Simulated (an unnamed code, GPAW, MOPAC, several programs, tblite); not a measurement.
**HgI2 (2H monolayer) from semi-empirical methods to plane-wave DFT**

HgI2 as a 2H monolayer, relaxed with r2SCAN in the unnamed code, was computed with several methods. In-plane lattice: a = 4.197 Å, b = 4.197 Å, γ = 120.0°; thickness between the outer nuclei 3.82 Å. Hg has 6 I at 3.08 Å; I has 3 Hg at 3.08 Å. The structure was generated, not taken from experiment, and needn't be the ground state; spin polarisation is off.

```cif
data_structure
_symmetry_space_group_name_H-M 'P 1'
_symmetry_Int_Tables_number 1
_cell_length_a 4.1973
_cell_length_b 4.1973
_cell_length_c 30.8336
_cell_angle_alpha 90.000
_cell_angle_beta 90.000
_cell_angle_gamma 120.000
_cell_volume 470.43
loop_
_atom_site_label
_atom_site_type_symbol
_atom_site_fract_x
_atom_site_fract_y
_atom_site_fract_z
_atom_site_occupancy
Hg1 Hg 0.33333 0.66667 0.29189 1
I1 I 0.66667 0.33333 0.35376 1
I2 I 0.66667 0.33333 0.23002 1
```
Two periodic directions, a and b.

Gaps and times are for a single point on this cell. Times are rough, from shared hosts (Arm Neoverse N1), and each method has its own mesh and cell size. PM6 (MOPAC), PM7 (MOPAC), GFN1-xTB (tblite), GFN2-xTB (tblite) treat a cluster of cells at its zone centre, which samples few k points: where these miss a band edge, the gap comes out too large for that reason alone. Gaps from k meshes are read at a limited set of points (mesh, symmetry points, PBE's band edges), so each method's own least gap may be somewhat smaller. xTB and the PM methods were fitted mostly to molecules, and can miss a solid's gap by electronvolts. Minimal bases can be far off for gaps. GLLB-SC's gap includes the derivative discontinuity. d marks a direct gap, i an indirect one (no mark: not told apart), a dash a value that wasn't computed or didn't pass its checks.

```csv
method,kind,gap (eV),atoms computed,processor time
GFN1-xTB (tblite),tight binding,3.98,27,
PM6 (MOPAC),semi-empirical,6.92,27,
GFN2-xTB (tblite),tight binding,2.47,27,
PM7 (MOPAC),semi-empirical,6.50,27,
PBE/single zeta (GPAW),small basis,1.35 i,3,
light PBE (260 eV and a coarse mesh),light plane-wave,1.00 i,3,13 s
PBE,semilocal,1.00 i,3,62 s
r2SCAN,semilocal,1.24 i,3,2.5 min
GLLB-SC (GPAW),model potential,1.70,3,
```

Against r2SCAN (1.24 eV) and with closed or daggered gaps left aside, the nearest gap at the points sampled is that of PBE/single zeta (GPAW) (+0.11 eV) and the farthest that of PM6 (MOPAC) (+5.68 eV). r2SCAN is only a yardstick of convenience: semilocal gaps usually lie below measured ones, which GLLB-SC and hybrids aim to mend.

Spin-orbit coupling is left out; in compounds of Pb, Bi, Tl or Hg it can lower a gap by up to about 1 eV, split its edges or invert the bands.
